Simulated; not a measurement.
**Ge3SbSe polymorphs, one row open**

Method: DFT PBE, scalar-relativistic, plane waves, PAW. All cells share a 420 eV cutoff and Γ-centred k meshes spaced at most about 0.3 Å⁻¹ (about 0.25 or finer for metals, 2π included). No spin polarisation.

These are static total energies at zero pressure. Rows are sorted by volume; energies count from the lowest form computed. Coordination counts Ge or Sb atoms around Se (for each partner element, those within 1.25 times its shortest distance or 1.15 times the sum of covalent radii, where it is the nearest in units of that sum or under 1.3; a plus sign parts groups by distance over the sum of covalent radii; the shortest distance is added where it exceeds 1.18 times the sum of covalent radii).

```tsv
row	form	source	atoms	coordination	V (Å³/atom)	gap on mesh (eV)	ΔE (meV/atom)
1	P-6m2	invented	5	Se 6	24.5	0	72
2	P4/mmm	invented	5	Se 4 from 3.4 Å	26.8	0	443
3	P4mm	invented	5	Se 1+4	26.9	0	0
4	antiperovskite type, Pm-3m	invented	5	Se 6	27.4	0	329
5	antiperovskite type, Pm-3m	invented	5	Se 12 from 3.8 Å	31.0	0	671
6	Cmmm	invented	5	Se 6	32.5	0	?
```

The cell of row 6:

```cif
data_structure
_symmetry_space_group_name_H-M 'P 1'
_symmetry_Int_Tables_number 1
_cell_length_a 6.2220
_cell_length_b 6.2220
_cell_length_c 5.2598
_cell_angle_alpha 90.000
_cell_angle_beta 90.000
_cell_angle_gamma 127.011
_cell_volume 162.59
loop_
_atom_site_label
_atom_site_type_symbol
_atom_site_fract_x
_atom_site_fract_y
_atom_site_fract_z
_atom_site_occupancy
Ge1 Ge 0.75223 0.24777 0.00000 1
Ge2 Ge 0.24777 0.75223 0.00000 1
Ge3 Ge 0.50000 0.50000 0.50000 1
Sb1 Sb 0.00000 0.00000 0.00000 1
Se1 Se 0.50000 0.50000 0.00000 1
```

Q: Estimate the missing energy, and say where the row ranks.

A: 0.38 eV/atom, which puts it above row 4 and below row 2. Counting Ge or Sb atoms around Se, row 6 has Se 6 and the lowest form (row 3) has Se 1+4.

An observed structure of this formula, if there is one, may be missing.

Spin–orbit coupling, which can matter for Sb, is left out. Cells relaxed within their symmetry can be saddle points. Some candidate types were left out of the draw beforehand, so a known form may be missing.
